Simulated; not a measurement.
The cell is an ordered 4-atom cell of Sr2TeS on the rocksalt lattice (P4/mmm); cell and atoms were relaxed with r2SCAN. Space group P4/mmm (No. 123), tetragonal; conventional cell a = 4.533 Å, c = 6.414 Å, 32.95 Å³ an atom. S has 6 Sr at 3.21 Å; Sr has 4 Te at 3.21 Å and 2 S at 3.21 Å; Te has 6 Sr at 3.21 Å; Sr has 4 S at 3.21 Å and 2 Te at 3.21 Å.

```
CELL_PARAMETERS angstrom
4.53336 0.00000 0.00000
0.00000 4.53336 0.00000
0.00000 0.00000 6.41372
ATOMIC_POSITIONS crystal
S 0.00000 0.00000 0.00000
Sr 0.00000 0.00000 0.50000
Te 0.50000 0.50000 0.50000
Sr 0.50000 0.50000 0.00000
```

4 runs of a PAW code on this cell differ in the functional (and in the settings that go with it). Levels are in eV from each run's valence top; v1 is the last filled band, c1 the first empty one.

Run A, mean stress 0.0 GPa (compression positive):

| point | v4 | v3 | v2 | v1 | c1 | c2 |
| --- | --- | --- | --- | --- | --- | --- |
| Γ | -0.64 | -0.05 | 0.00 | 0.00 | 2.38 | 3.66 |
| X | -1.11 | -1.06 | -1.00 | -0.94 | 4.63 | 5.50 |
| M | -0.67 | -0.64 | -0.64 | -0.60 | 2.46 | 2.46 |
| Z | -0.52 | -0.52 | -0.34 | -0.34 | 2.76 | 3.55 |
| R | -1.13 | -1.05 | -1.02 | -0.98 | 4.62 | 5.20 |
| A | -1.52 | -1.25 | -1.25 | -1.24 | 4.41 | 4.41 |

Run B, mean stress -0.1 GPa (compression positive):

| point | v4 | v3 | v2 | v1 | c1 | c2 |
| --- | --- | --- | --- | --- | --- | --- |
| Γ | -0.74 | -0.07 | 0.00 | 0.00 | 2.77 | 3.86 |
| X | -1.17 | -1.14 | -1.09 | -1.07 | 5.10 | 5.99 |
| M | -0.79 | -0.73 | -0.73 | -0.63 | 2.86 | 2.86 |
| Z | -0.62 | -0.62 | -0.34 | -0.34 | 3.16 | 4.03 |
| R | -1.16 | -1.13 | -1.13 | -1.11 | 4.94 | 5.50 |
| A | -1.61 | -1.41 | -1.41 | -1.40 | 4.88 | 4.88 |

Run C, mean stress +0.3 GPa (compression positive):

| point | v4 | v3 | v2 | v1 | c1 | c2 |
| --- | --- | --- | --- | --- | --- | --- |
| Γ | -0.63 | -0.05 | 0.00 | 0.00 | 1.97 | 2.97 |
| X | -1.11 | -1.06 | -1.00 | -0.94 | 4.16 | 4.98 |
| M | -0.65 | -0.63 | -0.63 | -0.59 | 2.05 | 2.05 |
| Z | -0.51 | -0.51 | -0.34 | -0.34 | 2.34 | 3.12 |
| R | -1.13 | -1.05 | -1.03 | -0.98 | 4.14 | 4.66 |
| A | -1.51 | -1.24 | -1.23 | -1.23 | 3.95 | 3.95 |

Run D, mean stress -0.2 GPa (compression positive):

| point | v4 | v3 | v2 | v1 | c1 | c2 |
| --- | --- | --- | --- | --- | --- | --- |
| Γ | -0.77 | -0.07 | 0.00 | 0.00 | 3.44 | 4.51 |
| X | -1.20 | -1.19 | -1.12 | -1.11 | 5.80 | 6.70 |
| M | -0.82 | -0.75 | -0.75 | -0.64 | 3.53 | 3.53 |
| Z | -0.65 | -0.65 | -0.34 | -0.34 | 3.84 | 4.72 |
| R | -1.20 | -1.18 | -1.17 | -1.16 | 5.61 | 6.17 |
| A | -1.65 | -1.47 | -1.47 | -1.46 | 5.59 | 5.59 |

**Question.** Match the runs to PBE, r2SCAN, HSE06, PBE0.

**Answer.** A is r2SCAN, B is HSE06, C is PBE, D is PBE0. In order of the gap: PBE 1.97, r2SCAN 2.38, HSE06 2.77, PBE0 3.44 eV.

(Calculated; spin-unpolarised; the phase may be known or hypothetical.)

Spin-orbit coupling is left out, which matters wherever the heavy atoms make up the band edges.

The program warns that its thresholds are loose for a hybrid's stress.

The meshes of the hybrids are coarse, so their gaps aren't converged to the digits shown.

Wall times with 4 atoms in the input: PBE band structure, 14 s; r2SCAN single point, 22 s; PBE relaxation, 22 s; r2SCAN relaxation, 52 s; HSE06 single point, 3.4 min; PBE0 single point, 3.5 min. They ran on 2 threads of Arm Neoverse N1. Launch command: `dft run input.yaml --threads 2 --pin off --max-ram 2211MiB --backend cpu --events-out ev --progress --plain --runs-dir out`. This isn't a like-for-like benchmark. The hosts were shared, and the program was a development build.
